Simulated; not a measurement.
## TiS under changes of volume

One of the cells (19.859 Å³/atom); the others are scaled copies at fixed shape and fractional positions:

```
Ti S
1.0
     3.60866    0.00000    0.00000
    -1.80433    3.12519    0.00000
     0.00000    0.00000    3.52187
Ti S
1 1
Direct
  0.00000 0.00000 0.00000
  0.66667 0.33333 0.50000
```

The cell comes from a database or a generator and needn't be the stable form of this composition.

| Property | Result |
| --- | --- |
| Program | unnamed code |
| Functional | PBE |
| Potentials or basis | built-in PAW |
| Cutoff | 420 eV (not typed: the program's choice for these potentials) |
| k mesh | 9 × 9 × 8 |
| Occupations | fermi-dirac, width 0.05 eV |
| Spin | no spin polarisation |

| volume (Å³/atom) | energy over the lowest point (meV/atom) | pressure (GPa) |
| --- | --- | --- |
| 18.668 | 0.00 | -19.3 |
| 19.065 | ? | ? |
| 19.462 | 99.94 | -20.8 |
| 19.859 | 152.42 | -21.4 |
| 20.257 | 206.18 | -21.9 |
| 20.654 | 261.00 | -22.3 |
| 21.051 | 316.65 | -22.6 |

Question: What does the run at 19.065 Å³/atom give?

Answer: Energy over the lowest point 49.03 meV/atom; pressure -20.2 GPa.

Worked out: A Birch-Murnaghan fit of order 3 (a polynomial in V^(-2/3)) to the other rows has no minimum within the range. It gives 49.08 meV/atom at 19.065 Å³/atom, against the run's 49.03, and -dE/dV = -20.2 GPa, against -20.2.

Energies are extrapolated to zero smearing.

Time and hardware: 7 timed runs behind this (PBE single point; inputs of 2 atoms) took 1.6 to 2.7 s of wall time each (median 1.7 s), on one thread of Intel Xeon at 2.3 GHz. Launch command: `dft run input.yaml --threads 1 --pin off --max-ram 3584MiB --backend cpu --events-out ev --progress --plain --runs-dir out`. The hosts were shared, and the program was a development build.
